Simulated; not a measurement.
Level of theory: DFT PBE, scalar-relativistic, plane waves, PAW, and for the lanthanide a 4f-in-core norm-conserving potential. All cells share a 690 eV cutoff and Γ-centred k meshes spaced at most about 0.3 Å⁻¹ (about 0.25 or finer for metals, 2π included). No spin polarisation in the final relaxations.

These are static total energies at zero pressure.

Compare these two cells of TmH2W, each relaxed at this level.

1.

```xyz
4
Lattice="3.2241 0.0000 0.0000 -1.6121 2.7922 0.0000 0.0000 0.0000 5.9316" Properties=species:S:1:pos:R:3 pbc="T T T"
Tm    0.0000    0.0000    2.9658
H     0.0000    1.8615    0.0000
H     1.6121    0.9307    0.0000
W     0.0000    0.0000    0.0000
```

2.

```xyz
4
Lattice="3.0319 0.0000 0.0000 -1.5160 2.6257 0.0000 0.0000 0.0000 5.9343" Properties=species:S:1:pos:R:3 pbc="T T T"
Tm    0.0000    1.7505    0.0000
H     0.0000    1.7505    3.8376
H     0.0000    1.7505    2.0967
W     1.5160    0.8752    2.9672
```

Question: Which is lower in energy, and by how much?

Answer: Cell 2 is lower, by 291 meV/atom. Cell 1 has space group P6/mmm (No. 191), 13.3 Å³/atom and no gap on its mesh; cell 2 has space group P-6m2 (No. 187), 11.8 Å³/atom and no gap. Counting H atoms around Tm and W (those within 1.25 times the shortest such distance or 1.15 times the sum of covalent radii, 1.27 where that leaves under three; the shortest distance is added where it exceeds 1.18 times the sum of covalent radii), cell 1 has Tm 12 from 3.5 Å, W 6 and cell 2 has Tm 2, W 6. The denser one is the lower, and pressure would at first widen the difference. Even the lower one lies +0.26 eV/atom against the reference forms of the elements (uncorrected), so neither is stable at this level. In cell 1, Tm has 2 W at 2.97 Å and 6 Tm at 3.22 Å; H has 3 H at 1.86 Å and 3 W at 1.86 Å; W has 6 H at 1.86 Å and 2 Tm at 2.97 Å. In cell 2, Tm is surrounded by 2 H at 2.10 Å, 6 Tm at 3.03 Å and 6 W at 3.45 Å; H is surrounded by 1 H at 1.74 Å, 3 W at 1.95 Å and 1 Tm at 2.10 Å; around W lie 6 H at 1.95 Å, 6 W at 3.03 Å and 6 Tm at 3.45 Å. Both come from invented guesses. A third cell relaxed alike, in P-6m2, lies 80 meV/atom below the lower of the two.

Spin–orbit coupling, which can matter for W, is left out. With hydrogen, zero-point motion can shift such differences by 10 meV/atom or more. Cells relaxed within their symmetry can be saddle points.

The lanthanide is trivalent by construction, without f bands, f moments or other valences.

Run times: 3 of the runs behind this (PBE cell relaxation; inputs of 4 atoms) took 3.2 to 7.7 min of wall time each, on one thread of AMD EPYC (Zen 3). Launch command: `dft run input.yaml --threads 1 --pin off --max-ram 2560MiB --backend cpu --events-out ev --progress --plain --runs-dir out`. The hosts were shared, and the program was a development build.
